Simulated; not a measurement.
An input:

```yaml
crystal:
  lattice:
    - [0.0, 2.3864604735, 2.3864604735]
    - [2.3864604735, 0.0, 2.3864604735]
    - [2.3864604735, 2.3864604735, 0.0]
  atoms:
    - { symbol: Sb, position: [0.0, 0.0, 0.0] }
hamiltonian:
  xc: r2scan
  pseudopotentials:
    kind: paw_fr
    paw:
      Sb: "pseudopotentials/Sb.paw"
basis:
  ecutwfc: 500
  fft_grid_basis: typed
kpoints:
  mp_grid: { grid: [11, 11, 11], shift: [0, 0, 0] }
magnetization:
  noncollinear: true
  spin_orbit: true
scf:
  occupations: { method: fermi_dirac, width: 0.1 }
```

and its output:

```
Engine: dft, x86_64-unknown-linux-gnu
Pseudopotentials: kind: paw_fr
Pseudopotential: Sb, paw_fr, valence charge 15, recommended cutoff 500 eV (meta_gga) 
Functional definition: r2SCAN
  parameter k0 = 0.174
  parameter k1 = 0.065
  parameter a1 = 4.9479
  exchange = r2scan_x(k0 = k0, k1 = k1, a1 = a1)
  correlation = r2scan_c
non-collinear run that drives no moment, with spin-orbit: no starting moment large enough to seed its density (crystal.atoms[].spin), no starting occupations that ask for one, no magnetisation constraint and no magnetic field, so the semilocal B_xc is pinned to zero
Crystal: 1 atoms, lattice volume = 27.183 Å³
Basis set: ecut = 500 eV, 701 PW (Γ), exchange–correlation on 100×100×100 points (64 copies of the dense FFT grid, shifted against one another)
Bands: 24, of which v1, the nominal top of the filled ones, is band 15 counted from 1 (14 counted from 0)
Symmetry: 48 space group operations + 48 with time reversal
Magnetic group: BNS 225.117 (UNI 1619), of the structure as read, at distance tolerance 3.0e-5 Å
k-points: 56 of 1331
Projection manifold: j_resolved (fully-relativistic pseudo-atomic orbitals)
Non-local potential: Sb, projectors of the file, l = 0: 2, l = 1: 4, l = 2: 4, l = 3: 4
PAW form: soft (Blöchl's): semilocal exchange-correlation on the pseudo side does not see the compensation charge
PAW frozen core: Sb, regenerated for the run's functional (the file was generated under x = pbe(κ = 0.804, μ = 0.2195149727645171), c = pbe(β = 0.06672455060314922))
PAW one-centre angular grid: Sb, 590 points (default); XC on 224 Gauss nodes
Initial density: superposition of atomic densities (chi_scale 0.1, normalization cell)
Initial wavefunctions: pseudopotential atomic-orbital guess
Functional: x = r2scan, c = r2scan; τ floored in thin density (d = 2e-4 eV/Å³)
iter 1 solved again at ethr=1.48e-4 eV; its pass at ethr=3.10e-3 eV (dr2=2.21e-2 eV) is discarded
SCF iter   1: F=—  HF=-6487.862553 eV  |F-HF|=—  |Δ(HF+E_count)|=         —  Δρ=9.53e-3  dr2=2.51e-2  dr2_τ=4.94e-5  dr2_m=0.00e0 (ungated)  ethr=1.48e-4  |M|=0.00e0 ∫|m|=0.00e0 μB  |m|>n=0.0e0 m-floor=0.0e0 τ_xc=0.0e0  β_m=0.30  ⟨swp⟩=2.0  Hψ=5345  notcnv=0
SCF iter   2: F=—  HF=-6487.864648 eV  |F-HF|=—  |Δ(HF+E_count)|=   2.09e-3  Δρ=7.62e-3  dr2=1.59e-2  dr2_τ=4.08e-5  dr2_m=0.00e0 (ungated)  ethr=1.48e-4  |M|=0.00e0 ∫|m|=0.00e0 μB  |m|>n=0.0e0 m-floor=0.0e0 τ_xc=0.0e0  β_m=0.57  ⟨swp⟩=1.9  Hψ=744  notcnv=0
SCF iter   3: F=—  HF=-6487.867798 eV  |F-HF|=—  |Δ(HF+E_count)|=   3.15e-3  Δρ=1.96e-3  dr2=1.17e-3  dr2_τ=1.70e-6  dr2_m=0.00e0 (ungated)  ethr=1.06e-4  |M|=0.00e0 ∫|m|=0.00e0 μB  |m|>n=0.0e0 m-floor=0.0e0 τ_xc=0.0e0  β_m=0.65  ⟨swp⟩=2.9  Hψ=1152  notcnv=0
SCF iter   4: F=—  HF=-6487.868545 eV  |F-HF|=—  |Δ(HF+E_count)|=   7.47e-4  Δρ=5.50e-4  dr2=6.46e-5  dr2_τ=2.38e-7  dr2_m=0.00e0 (ungated)  ethr=7.80e-6  |M|=0.00e0 ∫|m|=0.00e0 μB  |m|>n=0.0e0 m-floor=0.0e0 τ_xc=0.0e0  β_m=0.82  ⟨swp⟩=2.1  Hψ=833  notcnv=0
SCF iter   5: F=—  HF=-6487.868774 eV  |F-HF|=—  |Δ(HF+E_count)|=   2.29e-4  Δρ=9.44e-5  dr2=1.43e-6  dr2_τ=5.72e-9  dr2_m=0.00e0 (ungated)  ethr=4.31e-7  |M|=0.00e0 ∫|m|=0.00e0 μB  |m|>n=0.0e0 m-floor=0.0e0 τ_xc=0.0e0  β_m=0.79  ⟨swp⟩=3.0  Hψ=1113  notcnv=0
SCF iter   6: F=-6487.868778 eV  HF=-6487.868778 eV  |F-HF|=1.23e-8  |Δ(HF+E_count)|=   3.67e-6  Δρ=1.05e-5  dr2=2.93e-8  dr2_τ=1.59e-10  dr2_m=0.00e0 (ungated)  ethr=6.67e-10  |M|=0.00e0 ∫|m|=0.00e0 μB  |m|>n=0.0e0 m-floor=0.0e0 τ_xc=0.0e0  ⟨swp⟩=1.9  Hψ=2103  notcnv=0
SCF 1 converged in 6 iterations: F = -6487.868778 eV  dr2 = 2.93e-8
SCF converged after 6 iterations
Magnetization: |M| = 0.0000 μB,  M = (+0.0000, +0.0000, +0.0000) μB
Absolute magnetization: 0.0000 μB (∫|m|)
  site 0: m = (+0.0000, +0.0000, +0.0000) μB, |m| = 0.0000 μB  (R = 1.39 Å)
Free energy (F): -6487.868778 eV
Harris-Foulkes:  -6487.868778 eV  (|F-HF|=1.23e-8)
Internal energy: -6487.843591 eV  (E = F + TS)
E sigma→0 (E₀):  -6487.856185 eV
Entropy (-TS):   -0.025187 eV (-25.187 meV/atom)
Fermi energy:    11.437990 eV
--- Per-component energies (eV) ---
  E_band       = -156.784034
  E_kinetic    = 205.696754
  E_local      = -1441.533035  (includes V_loc(G=0)·N_el)
  E_nonlocal   = 362.586389
  E_hartree    = 658.546785
  E_xc         = -127.217403
  E_vxc        = -102.784848  (∫ρ·V_xc dr)
  E_paw        = -4590.309251  (= ΣΔE_a)
  E_vpaw       = -504.931541  (= ΣTr[D̂ρ^β])
  E_aug_tail   = -0.000001  (compensation charges beyond the density's cutoff)
  E_vtau       = 7.088769  (kinetic-family band-sum trace: ∫τ·v_τ [+ j·A + Jᵃ·Aᵃ] dr)
  E_ewald      = -1556.131723
  E_core_change = 0.517894  (= ΣΔE_core)
  E_smearing   = -0.025187  (= −TS)
  E_closure    = -0.000000  (closes the sum)
  Σ components = -6487.868778   (vs F -6487.868778, Δ=0.00e0)
```

Command:

```sh
dft run input.yaml --threads 1 --pin off --max-ram 3584MiB --backend cpu --events-out ev --progress --plain --runs-dir out
```

On 1 thread of Intel(R) Xeon(R) Platinum 8259CL CPU @ 2.50GHz (Skylake/Cascade Lake) (shared host) this took about 19 s of wall time and 17 s of CPU time.
